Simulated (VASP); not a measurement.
# Zn (an interface model) in VASP: further runs

Runs on Zn (an interface model). Level: PBEsol. Tasks: relaxation of cell and atoms, single point.

Everything below comes from runs of VASP 6.6.1. Logs are shortened: lines on timing, memory, paths and dates and some standing lists are left out, and cuts for length are marked.

## Step 1: Starting point

The cell holds a interface, 8 atoms: a = 2.624 Å, b = 2.624 Å, c = 19.228 Å, α = 90.00°, β = 90.00°, γ = 120.00°.

The cell was built by a generator and needn't be a form met in nature.

## Step 2: Relaxation of cell and atoms, PBEsol

INCAR reads:

```
ALGO = Fast ; EDIFF = 1E-6
EDIFFG = -0.01 ; ENCUT = 520
GGA = PS ; IBRION = 2
ISIF = 3 ; ISMEAR = 1
KPAR = 2 ; LASPH = T
LATTICE_CONSTRAINTS = .FALSE. .FALSE. .TRUE. ; LCHARG = F
LREAL = F ; LWAVE = F
NELM = 120 ; NSW = 90
PREC = Accurate ; SIGMA = 0.1
```

KPOINTS reads:

```
k-points
0
Gamma
  20 20 4
```

POSCAR reads:

```
Zn
1.0
    2.6237631000      0.0000000000      0.0000000000
   -1.3118815500      2.2722455400      0.0000000000
    0.0000000000      0.0000000000     19.2275769300
Zn
8
Direct
    0.0000000000      0.0000000000      0.0000000000
    0.3333330000      0.6666670000      0.1250000000
    0.0000000000      0.0000000000      0.2500000000
    0.3333330000      0.6666670000      0.3750000000
    0.6666670000      0.3333330000      0.5000000000
    0.3333330000      0.6666670000      0.6250000000
    0.6666670000      0.3333330000      0.7500000000
    0.3333330000      0.6666670000      0.8750000000
```

Potentials or basis: VASP PAW PBE potentials, release 64 (Zn).

On the command line:

```
> cat potpaw_PBE.64/Zn/POTCAR > POTCAR
> mpirun -np 2 vasp_std > vasp.out
```

OUTCAR:

```text
EDIFF = 1E-6
   EDIFFG = -0.01
   ENCUT = 520
   GGA = PS
   IBRION = 2
   ISIF = 3
   ISMEAR = 1
   LASPH = T
   LREAL = F
   NELM = 120
   NSW = 90
   PREC = Accurate

 ion  position               nearest neighbor table
   1  0.000  0.000  0.000-   2 2.84   8 2.84   2 2.84   8 2.84   2 2.84   8 2.84
   2  0.333  0.667  0.125-   1 2.84   3 2.84   1 2.84   3 2.84   1 2.84   3 2.84
   3  0.000  0.000  0.250-   2 2.84   4 2.84   2 2.84   4 2.84   2 2.84   4 2.84
   4  0.333  0.667  0.375-   3 2.84   5 2.84   5 2.84   3 2.84   3 2.84   5 2.84
   5  0.667  0.333  0.500-   4 2.84   6 2.84   4 2.84   6 2.84   4 2.84   6 2.84
   6  0.333  0.667  0.625-   5 2.84   7 2.84   5 2.84   7 2.84   5 2.84   7 2.84
   7  0.667  0.333  0.750-   6 2.84   8 2.84   6 2.84   8 2.84   6 2.84   8 2.84
   8  0.333  0.667  0.875-   1 2.84   7 2.84   7 2.84   1 2.84   1 2.84   7 2.84

  LATTYP: Found a hexagonal cell.
 ALAT       =     2.6237631000
 C/A-ratio  =     7.3282442801

  Lattice vectors:

 A1 = (   2.6237631000,   0.0000000000,   0.0000000000)
 A2 = (  -1.3118815500,   2.2722455400,   0.0000000000)
 A3 = (   0.0000000000,   0.0000000000,  19.2275769300)

Analysis of symmetry for initial positions (statically):
=====================================================================
 Subroutine PRICEL returns:
 Original cell was already a primitive cell.

 Routine SETGRP: Setting up the symmetry group for a
 hexagonal supercell.

 Subroutine GETGRP returns: Found 24 space group operations
 (whereof  6 operations were pure point group operations)
 out of a pool of 24 trial point group operations.

The static configuration has the point symmetry C_3v.
 The point group associated with its full space group is D_6h.

Analysis of symmetry for dynamics (positions and initial velocities):
=====================================================================
 Subroutine PRICEL returns:
 Original cell was already a primitive cell.

 Routine SETGRP: Setting up the symmetry group for a
 hexagonal supercell.

 Subroutine GETGRP returns: Found 24 space group operations
 (whereof  6 operations were pure point group operations)
 out of a pool of 24 trial point group operations.

The dynamic configuration has the point symmetry C_3v.
 The point group associated with its full space group is D_6h.

 Subroutine INISYM returns: Found 24 space group operations
 (whereof  6 operations are pure point group operations),
 and found     1 'primitive' translations

----------------------------------------------------------------------------------------

                                     Primitive cell

  volume of cell :     114.6316

  direct lattice vectors                    reciprocal lattice vectors
     2.623763100  0.000000000  0.000000000     0.381131970  0.220046642  0.000000000
    -1.311881550  2.272245540  0.000000000     0.000000000  0.440093283  0.000000000
     0.000000000  0.000000000 19.227576930     0.000000000  0.000000000  0.052008633

  length of vectors
     2.623763100  2.623763136 19.227576930     0.440093289  0.440093283  0.052008633

  position of ions in fractional coordinates (direct lattice)
     0.000000000  0.000000000  0.000000000
     0.333333000  0.666667000  0.125000000
     0.000000000  0.000000000  0.250000000
     0.333333000  0.666667000  0.375000000
     0.666667000  0.333333000  0.500000000
     0.333333000  0.666667000  0.625000000
     0.666667000  0.333333000  0.750000000
     0.333333000  0.666667000  0.875000000

  ion indices of the primitive-cell ions
   primitive index   ion index
                 1           1
                 2           2
                 3           3
                 4           4
                 5           5
                 6           6
                 7           7
                 8           8

----------------------------------------------------------------------------------------

 KPOINTS: k-points

Automatic generation of k-mesh.
 Grid dimensions read from file:
 generate k-points for:   20   20    4

 Generating k-lattice:

  Cartesian coordinates                     Fractional coordinates (reciprocal lattice)
     0.019056599  0.011002332  0.000000000     0.050000000  0.000000000  0.000000000
     0.000000000  0.022004664  0.000000000     0.000000000  0.050000000  0.000000000
     0.000000000  0.000000000  0.013002158     0.000000000  0.000000000  0.250000000

  Length of vectors
     0.022004664  0.022004664  0.013002158

  Shift w.r.t. Gamma in fractional coordinates (k-lattice)
     0.000000000  0.000000000  0.000000000

 Subroutine IBZKPT returns following result:
 ===========================================

 Found    132 irreducible k-points:

 Following reciprocal coordinates:
            Coordinates               Weight
  0.000000  0.000000  0.000000      1.000000
  0.050000  0.000000  0.000000      6.000000
  0.100000  0.000000  0.000000      6.000000
  0.150000  0.000000  0.000000      6.000000
  0.200000  0.000000  0.000000      6.000000
  0.250000  0.000000  0.000000      6.000000
[... 16 lines left out ...]
  0.200000  0.100000  0.000000     12.000000
  0.250000  0.100000  0.000000     12.000000
 [... further k-points ...]
   k-points           NKPTS =    132   k-points in BZ     NKDIM =    132   number of bands    NBANDS=     57
   number of dos      NEDOS =    301   number of ions     NIONS =      8
   total plane-waves  NPLWV =  57600
   dimension x,y,z NGX =    20 NGY =   20 NGZ =  144
   dimension x,y,z NGXF=    40 NGYF=   40 NGZF=  288
   ions per type =               8
   NGX,Y,Z   is equivalent  to a cutoff of  12.67, 12.67, 12.45 a.u.
   NGXF,Y,Z  is equivalent  to a cutoff of  25.34, 25.34, 24.90 a.u.
 SYSTEM =  unknown system
   PREC   = accura    normal or accurate (medium, high low for compatibility)
   ISTART =      0    job   : 0-new  1-cont  2-samecut
   ICHARG =      2    charge: 1-file 2-atom 10-const
   ISPIN  =      1    spin polarized calculation?
   LNONCOLLINEAR =      F non collinear calculations
   LSORBIT =      F    spin-orbit coupling
   LASPH  =      T    aspherical Exc in radial PAW
   ENCUT  =  520.0 eV  38.22 Ry    6.18 a.u.   4.88  4.88 35.75*2*pi/ulx,y,z
   NELM   =    120;   NELMIN=  2; NELMDL= -5     # of ELM steps
   EDIFF  = 0.1E-05   stopping-criterion for ELM
   LREAL  =      F    real-space projection
   EDIFFG = -.1E-01   stopping-criterion for IOM
   NSW    =     90    number of steps for IOM
   IBRION =      2    ionic relax: 0-MD 1-quasi-New 2-CG
   NFREE  =      1    steps in history (QN), initial steepest desc. (CG)
   ISIF   =      3    stress and relaxation
   ISYM   =      2    0-nonsym 1-usesym 2-fastsym
   POTIM  = 0.5000    time-step for ionic-motion
   TEBEG  =    0.0;   TEEND  =   0.0 temperature during run
   PSTRESS=    0.0 pullay stress
   NELECT =      96.0000    total number of electrons
   NUPDOWN=      -1.0000    fix difference up-down
   EMIN   =  10.00;   EMAX   =-10.00  energy-range for DOS
   EFERMI =   0.00;   METHOD = LEGACY
   ISMEAR =     1;   SIGMA  =   0.10  broadening in eV -4-tet -1-fermi 0-gaus
   EFERMI_NEDOS =   21; number of points for ismear=-14 and -15
   IALGO  =     68    algorithm
   IMIX   =      4    mixing-type and parameters
     AMIX     =   0.40;   BMIX     =  1.00
     AMIX_MAG =   1.60;   BMIX_MAG =  1.00
  volume/ion in A,a.u.               =      14.33        96.70
  Fermi-wavevector in a.u.,A,eV,Ry     =   1.543111  2.916056 32.398067  2.381191
  Thomas-Fermi vector in A             =   2.648820
   LORBIT       =      0    0 simple, 1 ext, 2 COOP (PROOUT), +10 PAW based schemes
   GGA     = PS    functional components
   LHFCALC =     F    Hartree Fock is set to
   AEXX    =    0.0000 exact exchange contribution
   IVDW    =     0    specifies the selected vdW correction
   LEPSILON=     F    determine dielectric tensor
   LRPA    =     F    only Hartree local field effects (RPA)
 conjugate gradient relaxation of ions
 non-spin polarized calculation
 RMM-DIIS sequential band-by-band and
 Methfessel and Paxton  Order N= 1 SIGMA  =   0.10
  energy-cutoff  :      520.00
  volume of cell :      114.63
 maximum number of plane-waves:      3138
 NGX is ok and might be reduce to    20
   NGX =  9   NGY =  9   NGZ = 71

--------------------------------------- Ionic step        1  -------------------------------------------

 number of electron      96.0000109 magnetization

 Free energy of the ion-electron system (eV)
  ---------------------------------------------------
  ext. energy  EPLUGINS =         0.00000000
  ---------------------------------------------------
  free energy    TOTEN  =       -12.61983703 eV

  energy without entropy =      -12.61946907  energy(sigma->0) =      -12.61971438

------------------------ aborting loop because EDIFF is reached ----------------------------------------

  FORCE on cell =-STRESS in cart. coord.  units (eV):
  Direction    XX          YY          ZZ          XY          YZ          ZX
  --------------------------------------------------------------------------------------
  -------------------------------------------------------------------------------------
  Total       -0.7335855     -0.7335855     -0.5818604     -0.0000000      0.0000000      0.0000000
  in kB      -10.2531393    -10.2531396     -8.1325157     -0.0000000      0.0000000      0.0000000
  external PRESSURE =      -9.5462649 kB  Pullay stress =       0.0000000 kB
[... 321 lines left out ...]
  energy  without entropy=      -12.6232945222  energy(sigma->0) =      -12.62286950

--------------------------------------- Ionic step        9  -------------------------------------------

 number of electron      96.0000052 magnetization

 Free energy of the ion-electron system (eV)
  ---------------------------------------------------
  ext. energy  EPLUGINS =         0.00000000
  ---------------------------------------------------
  free energy    TOTEN  =       -12.62281942 eV

  energy without entropy =      -12.62347639  energy(sigma->0) =      -12.62303841

 E-fermi :   3.4467     XC(G=0): -12.0768

 val. band max:        3.4256152859   @ k =   0.1500   0.1000   0.5000
 cond. band min:       3.4480857038   @ k =   0.3000   0.1000   0.0000
 fundamental gap:      0.0224704179
 Fermi energy:         3.4467380895

 k-point     1 :       0.0000    0.0000    0.0000
  band No.  band energies     occupation
      1      -7.5314      2.00000
      2      -7.1382      2.00000
      3      -7.1063      2.00000
      4      -6.0933      2.00000
      5      -6.0916      2.00000
      6      -5.4886      2.00000
[... 1429 lines left out ...]
     56      10.0307      0.00000
     57      11.3119      0.00000

 [... further k-points ...]
[... 5 lines left out ...]
  --------------------------------------------------------------------------------------
  -------------------------------------------------------------------------------------
  Total        0.0403174      0.0403174     -0.0105355      0.0000000      0.0000000     -0.0000000
  in kB        0.5692780      0.5692780     -0.1487599      0.0000000      0.0000000     -0.0000000
  external PRESSURE =       0.3299320 kB  Pullay stress =       0.0000000 kB
[... 23 lines left out ...]
  FREE ENERGIE OF THE ION-ELECTRON SYSTEM (eV)
  ---------------------------------------------------
  free  energy   TOTEN  =       -12.6228194162 eV

  energy  without entropy=      -12.6234763872  energy(sigma->0) =      -12.62303841

 reached required accuracy - stopping structural energy minimisation
```

It took 13 min on 2 MPI ranks of Intel Xeon 6975P-C (Granite Rapids), shared host; peak memory 0.64 GiB.

Results:

- Free energy: -12.6228 eV
- Relaxed volume: 14.18 Å³/atom
- Relaxed cell: a = 2.624 Å, b = 2.624 Å, c = 19.033 Å, α = 90.00°, β = 90.00°, γ = 120.00°
- Space group after relaxing (to 0.05 Å): P6_3/mmc (No. 194)
- Energy gained by relaxing: 0.4 meV/atom
- Ionic steps: 9
- Pressure after relaxing: 0.0 GPa
- Largest force after relaxing: 0.006 eV/Å
- Band gap on the k mesh: none (metal or under the smearing width)

Forces in eV/Å, atoms in the order of the input:
```
Zn   0.000  0.000  0.006
Zn   0.000  0.000  0.000
Zn   0.000  0.000 -0.006
Zn   0.000  0.000  0.000
Zn   0.000  0.000  0.006
Zn   0.000  0.000  0.000
Zn   0.000  0.000 -0.006
Zn   0.000  0.000  0.000
```

The path:
```csv
step,energy change (eV),largest force (eV/Å),pressure (GPa),volume (Å³)
1,0.0000,0.0303,-0.95,114.63
2,-0.0013,0.0263,-0.54,114.23
3,-0.0027,0.0190,0.01,113.46
4,-0.0027,0.0176,0.12,113.32
5,-0.0027,0.0190,0.15,113.35
6,-0.0027,0.0199,0.15,113.40
7,-0.0027,0.0198,0.10,113.43
8,-0.0028,0.0151,0.00,113.44
9,-0.0030,0.0059,0.03,113.47
```

Final structure:
```
CELL_PARAMETERS angstrom
2.62376 0.00000 0.00000
-1.31188 2.27225 0.00000
0.00000 0.00000 19.03264
ATOMIC_POSITIONS crystal
Zn 0.00000 0.00000 0.00049
Zn 0.33333 0.66667 0.12500
Zn 0.00000 0.00000 0.24951
Zn 0.33333 0.66667 0.37500
Zn 0.66667 0.33333 0.50049
Zn 0.33333 0.66667 0.62500
Zn 0.66667 0.33333 0.74951
Zn 0.33333 0.66667 0.87500
```

Caveat: the PAW data sets were made with another functional, which shifts forces and pressure a little.

## Step 3: Single point, PBEsol

This run uses another cell than the first one, of 14.18 Å³/atom, 0.990 times its volume.

INCAR reads:

```
SYSTEM = Zn
ALGO = Fast
EDIFF = 1E-6
ENCUT = 520
GGA = PS
ISIF = 2
ISMEAR = 1
KPAR = 2
LASPH = .True.
LCHARG = .False.
LREAL = .False.
LWAVE = .False.
NELM = 100
PREC = Accurate
SIGMA = 0.1
```

KPOINTS reads:

```
k-points
0
Gamma
  20 20 4
  0 0 0
```

POSCAR reads:

```
Zn                                      
1.0
    2.6237631000      0.0000000000      0.0000000000
   -1.3118815500      2.2722455400      0.0000000000
    0.0000000000      0.0000000000     19.0326427362
  Zn            
     8
Direct
     0.0000000000000000    0.0000000000000000    0.0004929128834403
     0.3333330000000032    0.6666669999999968    0.1250000000000000
     0.0000000000000000    0.0000000000000000    0.2495070871165597
     0.3333330000000032    0.6666669999999968    0.3750000000000000
     0.6666669999999968    0.3333330000000032    0.5004929128834404
     0.3333330000000032    0.6666669999999968    0.6250000000000000
     0.6666669999999968    0.3333330000000032    0.7495070871165596
     0.3333330000000032    0.6666669999999968    0.8750000000000000
```

Potentials or basis: VASP PAW PBE potentials, release 64 (Zn).

On the command line:

```
> cat potpaw_PBE.64/Zn/POTCAR > POTCAR
> mpirun -np 2 vasp_std > vasp.out
```

Wall time 2.6 min (2 MPI ranks of Intel Xeon 6975P-C (Granite Rapids), shared host); peak memory 0.62 GiB.

Results (log left out):

```yaml
Free_energy: -12.6228 eV
Pressure: -0.2 GPa
Largest_force: 0.007 eV/Å
Band_gap_on_the_k_mesh: none (metal or under the smearing width)
```

Forces on the atoms (eV/Å):
```
Zn   0.000  0.000  0.007
Zn   0.000  0.000  0.000
Zn   0.000  0.000 -0.007
Zn   0.000  0.000  0.000
Zn   0.000  0.000  0.007
Zn   0.000  0.000  0.000
Zn   0.000  0.000 -0.007
Zn   0.000  0.000  0.000
```

Levels at points of the mesh, in eV from the Fermi level:
| k point | band 45 | band 46 | band 47 | band 48 | band 49 | band 50 | band 51 | band 52 |
| --- | --- | --- | --- | --- | --- | --- | --- | --- |
| (0.00, 0.00, 0.00) | -7.15 | -6.32 | -6.30 | -3.89 | -2.69 | 0.62 | 0.67 | 5.28 |
| (0.50, 0.00, 0.00) | -2.29 | -2.19 | -2.06 | -1.83 | 0.01 | 0.05 | 1.35 | 1.36 |
| (0.00, 0.00, 0.50) | -7.16 | -7.16 | -5.01 | -5.01 | -1.35 | -1.35 | 2.87 | 2.87 |
| (0.50, 0.00, 0.50) | -2.25 | -2.25 | -1.94 | -1.94 | 0.16 | 0.16 | 0.78 | 0.78 |

Caveat: the PAW data sets were made with another functional, which shifts forces and pressure a little.
